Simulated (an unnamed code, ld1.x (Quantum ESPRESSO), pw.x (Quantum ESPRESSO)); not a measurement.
# iridium: does the PAW potential hold in the solid?

ld1.x (Quantum ESPRESSO) 7.5 input, shortened:

```
&input
   title='Ir', zed=77., rel=1, dft='PBESOL', iswitch=3,
   config='[Xe] 4f14 5d7 6s2 6p0'
 /
 &inputp
   pseudotype=3, lpaw=.true., tm=.true., lloc=-1, rcloc=1.20,
   nlcc=.true.,
   which_augfun='BESSEL', rmatch_augfun=1.50
 /
6
5S  1  0   2.00   0.00  1.35  1.55  0.0
6S  2  0   2.00   0.00  1.35  1.55  0.0
5P  2  1   6.00   0.00  1.70  1.95  0.0
6P  3  1   0.00   0.00  1.70  1.95  0.0
5D  3  2   7.00   0.00  1.80  2.40  0.0
5D  3  2   0.00   0.35  1.80  2.40  0.0
 &test
   configts(1)='5s2 5p6 5d7 6s2 6p0'
 /
```

Atomic tests: configuration tests: test run stopped at test 4 of 7 (negative rho); lowest eigenvalue of the overlap operator: -3.49 (s channel); it is negative, so in a basis up to 400 Ry S is not positive definite.

Crystal test: bcc Ir in pw.x 7.5, no spin, 15³ k-points, Fermi–Dirac smearing 0.01 Ry, cutoffs 40/320 Ry. The lattice is a test structure that the element need not adopt, and mesh and smearing are coarse.

pw.x input:

```
&control
  calculation='scf', prefix='x', pseudo_dir='./', outdir='./tmp', tstress=.true., disk_io='low'
/
&system
  ibrav=0, nat=1, ntyp=1, ecutwfc=40, ecutrho=320, nbnd=17,
  occupations='smearing', smearing='fd', degauss=0.01
/
&electrons
  conv_thr=1e-09, mixing_beta=0.4, electron_maxstep=70
/
ATOMIC_SPECIES
Ir 1.0 Ir.UPF
CELL_PARAMETERS angstrom
  -1.53883760 1.53883760 1.53883760
  1.53883760 -1.53883760 1.53883760
  1.53883760 1.53883760 -1.53883760
ATOMIC_POSITIONS crystal
Ir 0.0000 0.0000 0.0000
K_POINTS automatic
15 15 15 0 0 0
```

```bash
pw.x < Ir.scf.in > Ir.scf.out
```

**Question.** How does the run end?

**Answer.** Failed (cdiaghg: S matrix not positive definite). The atomic test gives a lowest overlap eigenvalue of -3.49 in the s channel. The ghost test of this file was not conclusive. Its overlap operator is not positive definite. Atomic configuration tests: test run stopped at test 4 of 7 (negative rho). The log shows:

```
Message from routine setup:
     using ibrav=0 with symmetry is DISCOURAGED, use correct ibrav instead
     lattice parameter (alat)  =       5.0368  a.u.
     unit-cell volume          =      98.3637 (a.u.)^3
     number of electrons       =        17.00
     number of Kohn-Sham states=           17
     kinetic-energy cutoff     =      40.0000  Ry
     charge density cutoff     =     320.0000  Ry
     scf convergence threshold =      1.0E-09
     Exchange-correlation= SLA  PW   PSX  PSC
     number of k points=   120  Fermi-Dirac smearing, width (Ry)=  0.0100
     iteration #  1     ecut=    40.00 Ry     beta= 0.40
     Error in routine cdiaghg (52):
     S matrix not positive definite
```
